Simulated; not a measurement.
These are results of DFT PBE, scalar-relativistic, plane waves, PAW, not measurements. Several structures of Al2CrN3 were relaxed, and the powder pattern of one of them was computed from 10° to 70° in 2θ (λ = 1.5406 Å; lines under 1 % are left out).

Cu Kα1 powder pattern (kinematic, no thermal factors).
```tsv
2θ (°)	relative intensity
11.46	22
23.05	6
33.25	6
34.87	33
35.28	100
40.85	26
48.95	4
58.87	30
59.42	28
60.74	1
64.60	1
```

Question: Which structure gives it?
A.

```cif
data_structure
_symmetry_space_group_name_H-M 'I4/mmm'
_symmetry_Int_Tables_number 139
_cell_length_a 2.9074
_cell_length_b 2.9074
_cell_length_c 12.3344
_cell_angle_alpha 90.000
_cell_angle_beta 90.000
_cell_angle_gamma 90.000
_cell_volume 104.26
loop_
_atom_site_label
_atom_site_type_symbol
_atom_site_symmetry_multiplicity
_atom_site_Wyckoff_symbol
_atom_site_fract_x
_atom_site_fract_y
_atom_site_fract_z
_atom_site_occupancy
Al1 Al 4 e 0.50000 0.50000 0.16645 1
Cr1 Cr 2 a 0.00000 0.00000 0.00000 1
N1 N 4 e 0.00000 0.00000 0.16866 1
N2 N 2 b 0.50000 0.50000 0.00000 1
```

B.

```cif
data_structure
_symmetry_space_group_name_H-M 'P-3m1'
_symmetry_Int_Tables_number 164
_cell_length_a 2.9096
_cell_length_b 2.9096
_cell_length_c 7.1288
_cell_angle_alpha 90.000
_cell_angle_beta 90.000
_cell_angle_gamma 120.000
_cell_volume 52.26
loop_
_atom_site_label
_atom_site_type_symbol
_atom_site_symmetry_multiplicity
_atom_site_Wyckoff_symbol
_atom_site_fract_x
_atom_site_fract_y
_atom_site_fract_z
_atom_site_occupancy
Al1 Al 2 d 0.33333 0.66667 0.16511 1
Cr1 Cr 1 b 0.00000 0.00000 0.50000 1
N1 N 2 d 0.66667 0.33333 0.32608 1
N2 N 1 a 0.00000 0.00000 0.00000 1
```

C.

```cif
data_structure
_symmetry_space_group_name_H-M 'P3m1'
_symmetry_Int_Tables_number 156
_cell_length_a 3.1086
_cell_length_b 3.1086
_cell_length_c 7.7125
_cell_angle_alpha 90.000
_cell_angle_beta 90.000
_cell_angle_gamma 120.000
_cell_volume 64.54
loop_
_atom_site_label
_atom_site_type_symbol
_atom_site_symmetry_multiplicity
_atom_site_Wyckoff_symbol
_atom_site_fract_x
_atom_site_fract_y
_atom_site_fract_z
_atom_site_occupancy
Al1 Al 1 a 0.00000 0.00000 0.99971 1
Al2 Al 1 c 0.66667 0.33333 0.32868 1
Cr1 Cr 1 b 0.33333 0.66667 0.66871 1
N1 N 1 b 0.33333 0.66667 0.92405 1
N2 N 1 c 0.66667 0.33333 0.57949 1
N3 N 1 a 0.00000 0.00000 0.24936 1
```

Answer: C. Its strongest line, at 2θ = 35.28°, has d = λ/(2 sin θ) = 2.542 Å and is the (1 0 1) reflection of the conventional P3m1 cell with a = 3.109 Å, c = 7.713 Å. The others have their strongest lines at 44.0° (A); 44.0° (B).

The cells needn't be stable.
